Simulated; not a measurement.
Below is a relaxed structure of TiS2. The cell was found from a structure generator's guess, not taken from experiment.

The calculation used DFT PBE+D3(BJ), scalar-relativistic, plane waves, PAW. Cutoff 420 eV, Γ-centred mesh, Gaussian smearing, no spin polarisation.

```cif
data_structure
_symmetry_space_group_name_H-M 'P 1'
_symmetry_Int_Tables_number 1
_cell_length_a 3.7647
_cell_length_b 3.7647
_cell_length_c 13.2120
_cell_angle_alpha 90.000
_cell_angle_beta 90.000
_cell_angle_gamma 120.000
_cell_volume 162.17
loop_
_atom_site_label
_atom_site_type_symbol
_atom_site_fract_x
_atom_site_fract_y
_atom_site_fract_z
_atom_site_occupancy
Ti1 Ti 0.33333 0.66667 0.78998 1
Ti2 Ti 0.33333 0.66667 0.21002 1
S1 S 0.00000 0.00000 0.86451 1
S2 S 0.33333 0.66667 0.63398 1
S3 S 0.00000 0.00000 0.13549 1
S4 S 0.33333 0.66667 0.36602 1
```

Formation energies are uncorrected and refer to the elements' standard structures at the same level.

Q: Find its symmetry and describe it.

A: P-6m2 (No. 187). Conventional cell: a = 3.765 Å, c = 13.212 Å. Ti is surrounded by 1 S at 2.06 Å and 3 S at 2.39 Å; S on its first site has 3 Ti at 2.39 Å; S on its second site is surrounded by 1 Ti at 2.06 Å.

Q: What is its formation energy per atom?

A: −0.800 eV/atom. A negative formation energy is needed for stability but isn't enough: competing phases decide.

Q: Is it a metal?

A: No, the gap on the 12×12×2 mesh is 0.87 eV.

The last run used a 12×12×2 mesh (in the run's order of axes) for its 6-atom cell and Gaussian smearing of 0.02 eV. Kohn–Sham gaps at this level usually fall short of measured ones. Symmetry constrained the relaxation, so the result can be a saddle point.

Wall time of the runs with 6 atoms in the input, where recorded: PBE+D3(BJ) single point, 43 s; PBE+D3(BJ) cell relaxation (2 runs), 83 s to 3.2 min each. They ran on one thread of Intel Xeon at 2.7 GHz. Launch command: `dft run input.yaml --threads 1 --pin off --max-ram 2560MiB --backend cpu --events-out ev --progress --plain --runs-dir out`. The times give a sense of scale, and aren't a controlled comparison. The hosts were shared, and the program was a development build.
